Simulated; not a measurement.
Theory: DFT PBE, scalar-relativistic, plane waves, PAW. Cutoff 420 eV, Γ-centred meshes of about 0.25 Å⁻¹ or finer for metals and 0.3 Å⁻¹ for insulators (2π included), Gaussian smearing. No spin polarisation.

These relaxed cells of SnGe₂ both derive from the diamond lattice, more or less distorted, and differ in how Sn and Ge are arranged on its sites.

Cell 1.

```
CELL_PARAMETERS angstrom
4.27829 0.00000 0.00000
-2.13914 3.70511 0.00000
0.00000 0.00000 10.65471
ATOMIC_POSITIONS crystal
Sn 0.33333 0.66667 0.55953
Sn 0.66667 0.33333 0.44047
Ge 0.00000 0.00000 0.88220
Ge 0.33333 0.66667 0.81151
Ge 0.00000 0.00000 0.11780
Ge 0.66667 0.33333 0.18849
```

Cell 2.

```
CELL_PARAMETERS angstrom
4.29229 0.00000 0.00000
-2.14614 3.71723 0.00000
0.00000 0.00000 10.53351
ATOMIC_POSITIONS crystal
Sn 0.00000 0.00000 0.86360
Sn 0.00000 0.00000 0.13640
Ge 0.33333 0.66667 0.77339
Ge 0.66667 0.33333 0.22661
Ge 0.33333 0.66667 0.53630
Ge 0.66667 0.33333 0.46370
```

**Question.** Which ordering is lower in energy, and by how much?

**Answer.** Cell 2 (P-3m1) is lower; cell 1 (P-3m1) lies 51 meV/atom higher. Cell 2, 28.0 Å³/atom, no gap on its mesh: Sn has 3 Ge at 2.65 Å and 1 Sn at 2.87 Å; around Ge on its first site lie 1 Ge at 2.50 Å and 3 Sn at 2.65 Å; around Ge on its second site lie 4 Ge at 2.50–2.59 Å. Cell 1, 28.1 Å³/atom, no gap on its mesh: Sn is surrounded by 1 Ge at 2.68 Å and 3 Sn at 2.78 Å; Ge on its first site is surrounded by 4 Ge at 2.51–2.58 Å; Ge on its second site has 3 Ge at 2.58 Å and 1 Sn at 2.68 Å.

The zero gap of P-3m1 at 28.1 Å³/atom, P-3m1 at 28.0 Å³/atom may come from the functional, which often closes small gaps. With atoms moved at random, cell 2 came back. Cell 1 had no clear such test and can be a saddle point. Other orderings may lie lower.

Wall-clock times, where recorded: PBE cell relaxation (2 runs, 6 atoms), 5.1 to 7.5 min each on one thread; PBE phonon run, 24 min on 3 threads. They ran on Intel Xeon at 2.5 GHz (Skylake/Cascade Lake). Launch command of the longest: `dft run input.yaml --threads 3 --pin off --max-ram 7680MiB --backend cpu --events-out ev --progress --plain --runs-dir out`. Each time covers all that its run computed. The hosts were shared, so the times are rough. The program was a development build.
